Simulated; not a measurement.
PtRh:

```
Rh Pt
1.0
     0.00000    2.58333    2.58333
     2.58333    0.00000    2.58333
     2.58333    2.58333    0.00000
Rh Pt
1 1
Direct
  0.50000 0.50000 0.50000
  0.00000 0.00000 0.00000
```

The cell was built by a generator and needn't be a form met in nature.

Base run:

- Program: an electronic-structure code
- Functional: PBEsol
- Potentials or basis: built-in PAW
- Cutoff: 420 eV (not typed: the program's choice for these potentials)
- k mesh: 9 × 9 × 9
- Occupations: fermi-dirac, width 0.05 eV
- Spin: no spin polarisation
- Hubbard terms: Pt d U = 6 eV, Rh d U = 6 eV

Its results: band gap on the k mesh none (metal or under the smearing width); pressure -1.2 GPa.

Question: The run is repeated on the same cell with these changes: hubbard terms from Pt d U = 6 eV, Rh d U = 6 eV to Pt d U = 8 eV, Rh d U = 8 eV. What comes out?

Answer: Band gap on the k mesh none (metal or under the smearing width); pressure 3.1 GPa.

Caveats: U without spin polarisation on a metal has little footing; the PAW data sets come from PBE, with cores solved anew for the run's functional, which leaves a small shift of forces and pressure; the U is typed as a test and isn't derived for this compound; the density of states is complete only up to the lowest level of the last band computed.

Run times: two timed runs behind this (inputs of 2 atoms) took 2.6 s of wall time each, on 2 threads of Arm Neoverse V2. Launch command: `dft run input.yaml --threads 2 --pin off --max-ram 5632MiB --backend cpu --events-out ev --progress --plain --runs-dir out`. The hosts were shared, and the program was a development build.
